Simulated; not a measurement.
# Polymorphs of Li6ZrN

Computed with an electronic-structure code, DFT PBE, scalar-relativistic, plane waves, PAW. All cells share a 420 eV cutoff and Γ-centred k meshes spaced at most about 0.3 Å⁻¹ (about 0.25 or finer for metals, 2π included). No spin polarisation.

The zero of energy is the elements' standard structures at the same level (N₂ as a molecule); no fitted shifts are applied.

Temperature and zero-point effects are left out. Larger cells and other orderings weren't all tried, so the list isn't exhaustive.

Invented guesses were relaxed alike, and ends that match in structure were merged. ΔE counts from the first row. Coordination counts Li or Zr atoms around N (for each partner element, those within 1.25 times its shortest distance or 1.15 times the sum of covalent radii, where it is the nearest in units of that sum or under 1.3; a plus sign parts groups by distance over the sum of covalent radii). The ends were matched against large subsets of the Crystallography Open Database and the Materials Project, so a missing match doesn't prove that a structure is unreported.

| # | reached from | type and space group | atoms | Å³/atom | coordination | ΔE (meV/atom) | gap on mesh (eV) | in databases |
| --- | --- | --- | --- | --- | --- | --- | --- | --- |
| 1 | a cell proposed by chemical analogy | P4/nmm (No. 129) | 16 | 18.0 | N 6 | 0 | 0.00 | no match |
| 2 | a cell proposed by chemical analogy | I4/mmm (No. 139) | 8 | 17.5 | N 4+2 | 54 | 0.00 | no match |
| 3 | random cell | I4/mmm (No. 139) | 8 | 16.0 | N 6 | 312 | 0.00 | no match |

The lowest: Space group P4/nmm (No. 129), tetragonal, a = 3.217 Å, c = 27.755 Å. Li on its first site has 12 Li at 2.93–3.22 Å; Li on its second site is surrounded by 8 Li at 2.99–3.01 Å and 4 Li at 3.22 Å; Li on its third site is surrounded by 1 N at 2.03 Å, 4 Li at 2.93 Å, 4 Zr at 3.05 Å and 4 Li at 3.22 Å; Zr has 5 N at 2.22–2.27 Å, 4 Li at 3.05 Å and 8 Zr at 3.18–3.22 Å; N has 1 Li at 2.03 Å and 5 Zr at 2.22–2.27 Å; 3 more sites not described. Its energy over the elements is −0.42 eV/atom. It lies below the elements, which doesn't yet make it stable against other compounds or structures. An observed structure of this formula, if there is one, may be missing.

Space group P4/nmm:1 (No. 129). a = 3.217 Å, b = 3.217 Å, c = 27.755 Å, α = 90.00°, β = 90.00°, γ = 90.00°
```
atom  site  symmetry       x       y       z
  Li    2c       4mm  0.0000  0.5000  0.8203
  Li    2c       4mm  0.0000  0.5000  0.6773
  Li    2c       4mm  0.5000  0.0000  0.8869
  Li    2c       4mm  0.5000  0.0000  0.7474
  Li    2c       4mm  0.5000  0.0000  0.6063
  Li    2c       4mm  0.5000  0.0000  0.4649
  Zr    2c       4mm  0.5000  0.0000  0.0400
   N    2c       4mm  0.5000  0.0000  0.9599
```

The second: Space group I4/mmm (No. 139), tetragonal, a = 3.159 Å, c = 27.982 Å. Li on its first site is surrounded by 1 N at 2.07 Å, 4 Li at 2.90 Å, 4 Zr at 3.05 Å and 4 Li at 3.16 Å; around Li on its second site lie 12 Li at 3.03–3.16 Å; Zr is surrounded by 4 N at 2.23 Å, 8 Li at 3.05 Å and 4 Zr at 3.16 Å; N has 2 Li at 2.07 Å and 4 Zr at 2.23 Å; 1 more site not described. Counting Li or Zr atoms around N, the first has N 6 and the second has N 4+2. Cells relaxed within their symmetry can be saddle points. Some candidate types were left out of the draw beforehand, so a known form may be missing.
